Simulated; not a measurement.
The system is CoP.

```
CELL_PARAMETERS angstrom
0.00000 2.31079 2.31079
2.31079 0.00000 2.31079
2.31079 2.31079 0.00000
ATOMIC_POSITIONS crystal
Co 0.50000 0.50000 0.50000
P 0.00000 0.00000 0.00000
```

The cell was built by a generator and needn't be a form met in nature.

Program: an electronic-structure code. Alike in all runs: task single point; potentials or basis built-in PAW; spin collinear, ferromagnetic start; cell as given; k mesh 5 × 5 × 5; smearing fermi-dirac 0.05 eV; the mesh is coarse, so values aren't converged.

Problem. Order these runs on this cell by their pressure, lowest first.
A. level PBEsol0; cutoff (eV) 420
B. level r2SCANh; cutoff (eV) 500
C. level r2SCAN0; cutoff (eV) 500
D. level r2SCAN50; cutoff (eV) 500

Solution. A (-6.9 GPa), B (-1.3 GPa), C (6.9 GPa), D (13.4 GPa).

Caveats: all runs use coarse meshes; the magnetic or orbital state may not be the lowest; the PAW data sets come from PBE, with cores solved anew for the run's functional, which leaves a small shift of forces and pressure; the thresholds are loose for stress; a cell with one magnetic atom can't hold antiferromagnetic order, which such compounds often take (some runs).

Wall-clock times with 2 atoms in the input: PBEsol0 single point, 70 s; r2SCANh single point, 75 s; r2SCAN50 single point, 95 s; r2SCAN0 single point, 2 min. They ran on one NVIDIA H100 GPU, with 2 threads of AMD EPYC 7R13 (Zen 3). This isn't a like-for-like benchmark. The hosts were shared with other jobs. The program was a development build.
